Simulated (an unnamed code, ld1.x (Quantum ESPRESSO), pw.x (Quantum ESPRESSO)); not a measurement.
**Ta: does the PAW potential hold in the solid?**

- Element: Ta (Z = 73)
- Generator: ld1.x (Quantum ESPRESSO) 7.5
- Type: PAW
- Functional: PBEsol
- Relativity: scalar-relativistic
- Frozen core: [Kr] 4d10 4f14
- Valence charge: 13
- Reference configuration: 5s2 5p6 5d3 6s2 6p0
- Partial waves: 5s (bound): rcut 1.40, rcutus 1.90 bohr; 6s (bound): rcut 1.40, rcutus 1.90 bohr; 5p (bound): rcut 2.45, rcutus 2.60 bohr; 6p (bound, empty): rcut 2.45, rcutus 2.60 bohr; 5d (bound): rcut 1.30, rcutus 1.60 bohr; 5d channel at 0.1 Ry: rcut 1.30, rcutus 1.60 bohr
- Local potential: all-electron potential smoothed inside 1.30 bohr (lloc = -1)
- Core correction: a·sin(br)/r model core inside 1.55 bohr
- Augmentation charge: PSQ, inside the norm-conserving radii

Crystal test: sc Ta in pw.x 7.5, no spin, 12³ k-points, Fermi–Dirac smearing 0.01 Ry, cutoffs 55/440 Ry. The reference is all-electron LAPW (unnamed code) with the same functional, mesh and smearing; V0 and B0 come from Birch–Murnaghan fits to the pressures at five volumes. Errors are pseudo minus all-electron; Δ is the rms difference of the E(V) curves that follow from these fits, minima aligned, over ±6 % about the mean V0. Mesh and smearing are coarse, so the numbers serve the comparison and aren't converged zero-temperature values; the lattice is a test structure that the element need not adopt.

```json
{"V (Å³/atom)": "18.657", "P all-electron (GPa)": "10.78", "P pseudo (GPa)": "7.65"}
{"V (Å³/atom)": "19.148", "P all-electron (GPa)": "5.93", "P pseudo (GPa)": "3.14"}
{"V (Å³/atom)": "19.639", "P all-electron (GPa)": "1.64", "P pseudo (GPa)": "-0.86"}
{"V (Å³/atom)": "20.130", "P all-electron (GPa)": "-2.16", "P pseudo (GPa)": "-4.40"}
{"V (Å³/atom)": "20.621", "P all-electron (GPa)": "-5.52", "P pseudo (GPa)": "-7.54"}
```

All-electron: a0 = 2.707 Å (V0 = 19.84 Å³/atom), B0 = 154.9 GPa.

Pseudopotential: mean pressure error (GPa): -2.54; a0 (Å): 2.693; a0 error (%): -0.53; B0 error (%): -0.8; Δ (meV/atom): 10.7. This is a poor potential for the solid. Atomic configuration tests: 1 of 7 tests not solved or not reliable.

Question: At the middle volume, how do free energy and pressure move when the wave cutoff is lowered (ecutrho held at 440 Ry)?

Answer:

```
cutoff (Ry)  shift of F (meV/atom)  shift of P (GPa)
         25                 +576.3            -15.28
         33                  +80.4             -3.37
         44                   +4.4             -0.25
```

The run at the middle volume (84 k-points, 10 iterations) took about 18 s on one core of a shared host (Neoverse-V1, 32 threads, 247 GiB, load 10).
